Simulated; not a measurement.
Level of theory: DFT PBE, scalar-relativistic, plane waves, PAW. The screen uses 420 eV, coarse Γ-centred meshes (up to 0.6 Å⁻¹ on the start cell), Gaussian smearing of 0.15 eV, tolerances of 0.08 eV/Å and 0.8 GPa and 16 steps at most, with the symmetry of each start kept. Magnetic atoms start with parallel moments. Energies are free energies per atom, good to about 0.1 eV/atom between metallic cells, end volumes are rough, and groups of ends are read at 0.1 Å.

Two trial cells of Cu4Bi2S, not yet relaxed:

A.

Space group P-3m1 (No. 164). a = 4.362 Å, b = 4.362 Å, c = 8.171 Å, α = 90.00°, β = 90.00°, γ = 120.00°
```json
{"atom": "Cu", "site": "2d", "symmetry": "3m.", "x": "0.3333", "y": "0.6667", "z": "0.8006"}
{"atom": "Cu", "site": "2c", "symmetry": "3m.", "x": "0.0000", "y": "0.0000", "z": "0.1767"}
{"atom": "Bi", "site": "2d", "symmetry": "3m.", "x": "0.3333", "y": "0.6667", "z": "0.2127"}
{"atom": "S", "site": "1b", "symmetry": "-3m.", "x": "0.0000", "y": "0.0000", "z": "0.5000"}
```

B.

Space group P6/mmm (No. 191). a = 6.069 Å, b = 6.069 Å, c = 4.731 Å, α = 90.00°, β = 90.00°, γ = 120.00°
```csv
atom,site,symmetry,x,y,z
Cu,3f,mmm,0.5000,0.0000,0.0000
Cu,1a,6/mmm,0.0000,0.0000,0.0000
Bi,2d,-6m2,0.3333,0.6667,0.5000
S,1b,6/mmm,0.0000,0.0000,0.5000
```

Problem. Compare their energies before and after the relaxation.

Solution. As given, B is lower by 0.28 eV/atom. Relaxed, A is lower by 0.19 eV/atom, so the order turns round. A goes from P-3m1 at 19.2 Å³/atom to P-3m1 at 19.3 Å³/atom and gains 0.51 eV/atom. B goes from P6/mmm at 21.6 Å³/atom to P6/mmm at 19.3 Å³/atom and gains 0.05 eV/atom. The closest pair in A goes from Cu–Bi at 2.52 Å to Cu–Cu at 2.38 Å. The closest pair in B goes from Cu–S at 2.37 Å to Cu–S at 2.31 Å. At the end: counting Bi or Cu atoms around S (for each partner element, those within 1.25 times its shortest distance or 1.15 times the sum of covalent radii, where it is the nearest in units of that sum or under 1.3; the shortest distance is added where it exceeds 1.18 times the sum of covalent radii), A has S 6 from 3.0 Å and B has S 2.

These runs have no spin–orbit coupling, which can matter for Bi. No Hubbard U is applied to the 3d shell of Cu. The starting moments died out in these cells; another start or a finer mesh might hold them.

Of two of the runs behind this (PBE cell relaxation; inputs of 7 atoms), the shorter took 36 s of wall time and the longer 2.9 min, on one thread of Arm Neoverse V1. Launch command: `dft run input.yaml --threads 1 --pin off --max-ram 2560MiB --backend cpu --events-out ev --progress --plain --runs-dir out`. The hosts were shared, and the program was a development build.
